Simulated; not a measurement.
An input:

```yaml
crystal:
  lattice:
    - [0.0, 2.0782552709, 2.0782552709]
    - [2.0782552709, 0.0, 2.0782552709]
    - [2.0782552709, 2.0782552709, 0.0]
  atoms:
    - { symbol: Au, position: [0.0, 0.0, 0.0] }
hamiltonian:
  xc: pbe
  pseudopotentials:
    kind: paw
    paw:
      Au: "pseudopotentials/Au.paw"
basis:
  ecutwfc: 420
  fft_grid_basis: typed
kpoints:
  mp_grid: { grid: [21, 21, 21], shift: [0, 0, 0] }
magnetization:
  spin_polarized: false
scf:
  occupations: { method: fermi_dirac, width: 0.1 }
```

Output

```
Engine: dft, x86_64-unknown-linux-gnu
Pseudopotentials: kind: paw
Pseudopotential: Au, paw, valence charge 19, recommended cutoff 420 eV (normal) 
Functional definition: PBE
  parameter kappa = 0.804
  parameter beta = 0.06672455060314922
  exchange = pbe_x(kappa = kappa, mu = beta*pi^2/3)
  correlation = pbe_c(beta = beta)
Crystal: 1 atoms, lattice volume = 17.953 Å³
Basis set: ecut = 420 eV, 339 PW (Γ)
Bands: 14, of which v1, the nominal top of the filled ones, is band 10 counted from 1 (9 counted from 0)
Symmetry: 48 space group operations
Space group: Fm-3m (ITA 225), of the structure as read, at distance tolerance 2.6e-5 Å
k-points: 286 of 9261
Non-local potential: Au, projectors of the file, l = 0: 3, l = 1: 2, l = 2: 2, l = 3: 1
PAW form: soft (Blöchl's): semilocal exchange-correlation on the pseudo side does not see the compensation charge
PAW one-centre angular grid: Au, 590 points (default); XC on 64 Gauss nodes
Initial density: superposition of atomic densities (neutral atoms: chi_scale 0, normalization atom), corrected by the library's trained network
Initial wavefunctions: pseudopotential atomic-orbital guess
Functional: x = pbe(κ = 0.804, μ = 0.2195149727645171), c = pbe(β = 0.06672455060314922)
SCF iter   1: F=—  HF=-13149.331218 eV  |F-HF|=—  |Δ(HF+E_count)|=         —  Δρ=1.46e-3  dr2=6.43e-5  ethr=1.77e-3  ⟨swp⟩=4.7  Hψ=20136  notcnv=0
SCF iter   2: F=—  HF=-13149.331598 eV  |F-HF|=—  |Δ(HF+E_count)|=   3.80e-4  Δρ=8.25e-4  dr2=2.32e-5  ethr=3.38e-7  ⟨swp⟩=2.3  Hψ=9000  notcnv=0
SCF iter   3: F=—  HF=-13149.331683 eV  |F-HF|=—  |Δ(HF+E_count)|=   8.50e-5  Δρ=5.18e-5  dr2=2.42e-7  ethr=1.22e-7  ⟨swp⟩=2.0  Hψ=5574  notcnv=0
SCF iter   4: F=—  HF=-13149.331683 eV  |F-HF|=—  |Δ(HF+E_count)|=   3.26e-8  Δρ=2.83e-5  dr2=1.18e-7  ethr=1.27e-9  ⟨swp⟩=2.8  Hψ=6678  notcnv=0
iter 5 did not close the SCF: its close was put off for the readings that it lacked (scf_convergence_deferred on its scf_iter line)
SCF iter   5: F=-13149.331683 eV  HF=-13149.331683 eV  |F-HF|=7.13e-9  |Δ(HF+E_count)|=   1.55e-8  Δρ=1.04e-5  dr2=1.27e-8  ethr=6.23e-10  ⟨swp⟩=2.0  Hψ=5400  notcnv=0
SCF iter   6: F=-13149.331683 eV  HF=-13149.331683 eV  |F-HF|=1.69e-10  |Δ(HF+E_count)|=  9.77e-10  Δρ=2.58e-6  dr2=5.23e-10  ethr=6.71e-11  ⟨swp⟩=1.0  Hψ=11832  notcnv=0
SCF 1 converged in 6 iterations: F = -13149.331683 eV  dr2 = 5.23e-10
SCF converged after 6 iterations
Free energy (F): -13149.331683 eV
Harris-Foulkes:  -13149.331683 eV  (|F-HF|=1.69e-10)
Internal energy: -13149.320865 eV  (E = F + TS)
E sigma→0 (E₀):  -13149.326274 eV
Entropy (-TS):   -0.010818 eV (-10.818 meV/atom)
Fermi energy:    19.272535 eV
--- Per-component energies (eV) ---
  E_band       = -229.275305
  E_kinetic    = 604.110452
  E_local      = -1781.396901  (includes V_loc(G=0)·N_el)
  E_nonlocal   = 74.369341
  E_hartree    = 754.999133
  E_xc         = -227.667930
  E_vxc        = -274.767964  (∫ρ·V_xc dr)
  E_paw        = -9706.744915  (= ΣΔE_a)
  E_vpaw       = -361.588787  (= ΣTr[D̂ρ^β])
  E_aug_tail   = 0.001387  (compensation charges beyond the density's cutoff)
  E_ewald      = -2866.991433
  E_smearing   = -0.010818  (= −TS)
  E_closure    = 0.000000  (closes the sum)
  Σ components = -13149.331683   (vs F -13149.331683, Δ=0.00e0)
```

The run behind this took 5.2 s (wall time) on one thread (processor not recorded). The program was a development build.
